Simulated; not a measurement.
LuP, DFT, PBE, PAW with the program's default frozen-core files, scalar-relativistic, run on 1 thread of AMD EPYC 9R14 (Zen 4) on a shared host.

The cell was built from the rocksalt type and relaxed in the same program; it needn't be a known or the stable phase. The listed cell was then made from it by scaling, straining or moving an atom.

Command: `dft run input.yaml --threads 1 --pin off --max-ram 2048MiB --backend cpu --events-out ev --progress --plain --runs-dir out`

```yaml
crystal:
  lattice:
    - [0.0, 2.7898249922, 2.7898249922]
    - [2.7898249922, 0.0, 2.7898249922]
    - [2.7898249922, 2.7898249922, 0.0]
  atoms:
    - { symbol: Lu, position: [0.0, 0.0, 0.0] }
    - { symbol: P, position: [0.5, 0.5, 0.5] }
kpoints:
  mp_grid: { grid: [12, 12, 12] }
scf:
  occupations: { method: fermi_dirac, width: 0.05 }
hamiltonian:
  xc: pbe
  pseudopotentials: { kind: paw }
output:
  forces: true
  stress: true
  eigenvalues: true
  efg: { contact_densities: true }
  write_density: true
  write_potential: true
  elf: true
  volumetric_format: npy
```

(1) How large is the problem that the program sets up?

(2) About how long does it take?

(3) And the same cell and mesh by LAPW (all electrons), asked for forces, stress, eigenvalues, on the same hardware?

## Answers

(1) 72 irreducible k-points, 869 plane waves at Γ, 19 bands.

(2) 3.8 s of wall time for 6 SCF iterations. Times on shared machines scatter by tens of per cent.

(3) 12 s.
